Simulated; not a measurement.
# Bands of MnSe

```xyz
2
Lattice="0.0000 2.6897 2.6897 2.6897 0.0000 2.6897 2.6897 2.6897 0.0000" Properties=species:S:1:pos:R:3 pbc="T T T"
Mn    0.0000    0.0000    0.0000
Se    2.6897    2.6897    2.6897
```

Atom numbers follow the list: Mn1, Se2.

The structure comes from a relaxation in the same program, started in the rocksalt type, and has space group Fm-3m. Whether it is a known phase or the ground state wasn't checked.

Other magnetic orders may lie lower; this is the state that the run reached.

All numbers below come from DFT, r2SCAN, all-electron LAPW, scalar-relativistic.

Numerical set-up: a Γ-centred 15×15×15 k mesh, Fermi–Dirac smearing of 0.05 eV, basis error target 0.25 meV/atom, spin-polarised from start moments Mn1 4 μB, ending with a cell moment of 4.96 μB.

Points in fractions of the reciprocal vectors of this cell: Γ (0, 0, 0), X (0.5, 0, 0.5), U (0.625, 0.25, 0.625), K (0.375, 0.375, 0.75), L (0.5, 0.5, 0.5), W (0.5, 0.25, 0.75). The path joins them by straight lines in the order Γ–X–U–K–Γ–L–W–X; legs that retrace an earlier one aren't tabulated. Energies are in eV from the Fermi level.

**Question.** Metal or insulator at this level of theory?

**Answer.** No gap opens: metallic or semimetallic.

**Question.** Tabulate bands 18 to 24 of the spin-up channel, counted from the lowest band of the run, along the path.

**Answer.** 
| k (1/Å) | point | band 18 | band 19 | band 20 | band 21 | band 22 | band 23 | band 24 |
| --- | --- | --- | --- | --- | --- | --- | --- | --- |
| 0.00 | Γ | -4.20 | -4.20 | -1.74 | -1.74 | -1.74 | 1.61 | 8.54 |
| 0.23 |  | -4.32 | -4.18 | -2.01 | -1.82 | -1.82 | 2.71 | 7.52 |
| 0.47 |  | -4.36 | -4.13 | -2.24 | -2.10 | -2.10 | 4.11 | 6.19 |
| 0.70 |  | -4.30 | -4.07 | -2.58 | -2.58 | -2.45 | 2.27 | 5.65 |
| 0.93 |  | -4.09 | -4.02 | -3.15 | -3.15 | -2.92 | 0.79 | 5.22 |
| 1.17 | X | -3.78 | -3.78 | -3.59 | -3.59 | -3.30 | 0.35 | 5.08 |
| 1.25 |  | -3.79 | -3.77 | -3.70 | -3.41 | -3.25 | 0.47 | 5.13 |
| 1.33 |  | -3.87 | -3.79 | -3.74 | -3.20 | -3.08 | 0.80 | 5.28 |
| 1.42 |  | -3.98 | -3.81 | -3.69 | -3.18 | -2.72 | 1.23 | 5.55 |
| 1.50 |  | -4.00 | -3.82 | -3.62 | -3.17 | -2.32 | 1.69 | 5.92 |
| 1.58 | U | -3.97 | -3.84 | -3.53 | -3.17 | -1.92 | 2.12 | 6.34 |
| 1.72 |  | -3.91 | -3.85 | -3.52 | -3.11 | -1.95 | 2.71 | 6.51 |
| 1.87 |  | -3.86 | -3.81 | -3.55 | -2.94 | -2.20 | 3.75 | 5.90 |
| 2.01 |  | -3.86 | -3.81 | -3.55 | -2.94 | -2.20 | 3.75 | 5.90 |
| 2.15 |  | -3.91 | -3.85 | -3.52 | -3.11 | -1.95 | 2.71 | 6.51 |
| 2.30 | K | -3.97 | -3.84 | -3.53 | -3.17 | -1.92 | 2.12 | 6.34 |
| 2.54 |  | -3.93 | -3.86 | -3.19 | -3.14 | -0.74 | 3.24 | 6.91 |
| 2.79 |  | -4.05 | -3.88 | -3.16 | -2.63 | -0.04 | 4.32 | 6.22 |
| 3.04 |  | -4.16 | -4.03 | -3.05 | -2.14 | -0.38 | 4.24 | 6.61 |
| 3.29 |  | -4.25 | -4.18 | -2.48 | -1.83 | -1.25 | 2.70 | 7.42 |
| 3.54 | Γ | -4.20 | -4.20 | -1.74 | -1.74 | -1.74 | 1.61 | 8.54 |
| 3.74 |  | -4.23 | -4.23 | -2.43 | -1.52 | -1.52 | 2.38 | 7.61 |
| 3.94 |  | -4.15 | -4.15 | -3.26 | -1.04 | -1.04 | 3.41 | 6.96 |
| 4.14 |  | -4.03 | -4.03 | -3.49 | -0.52 | -0.52 | 3.42 | 6.37 |
| 4.34 |  | -3.93 | -3.93 | -3.50 | -0.11 | -0.11 | 3.00 | 5.51 |
| 4.55 | L | -3.89 | -3.89 | -3.49 | 0.05 | 0.05 | 2.80 | 5.20 |
| 4.71 |  | -3.90 | -3.89 | -3.50 | -0.51 | -0.17 | 3.34 | 4.84 |
| 4.88 |  | -3.91 | -3.89 | -3.52 | -1.50 | -0.78 | 4.20 | 4.35 |
| 5.04 |  | -3.89 | -3.88 | -3.55 | -2.38 | -1.63 | 4.09 | 5.00 |
| 5.21 |  | -3.84 | -3.76 | -3.55 | -3.05 | -2.44 | 4.03 | 5.83 |
| 5.37 | W | -3.78 | -3.53 | -3.53 | -3.46 | -2.84 | 4.03 | 6.38 |
| 5.49 |  | -3.78 | -3.59 | -3.49 | -3.46 | -2.85 | 3.37 | 6.65 |
| 5.61 |  | -3.78 | -3.67 | -3.48 | -3.47 | -2.90 | 2.27 | 5.98 |
| 5.72 |  | -3.78 | -3.73 | -3.52 | -3.48 | -3.01 | 1.29 | 5.48 |
| 5.84 |  | -3.78 | -3.77 | -3.57 | -3.51 | -3.18 | 0.60 | 5.18 |
| 5.96 | X | -3.78 | -3.78 | -3.59 | -3.59 | -3.30 | 0.35 | 5.08 |

Time and hardware: the run behind this (2 atoms in its input) needed 3.3 min of wall time on one thread (processor not recorded). The program was a development build.
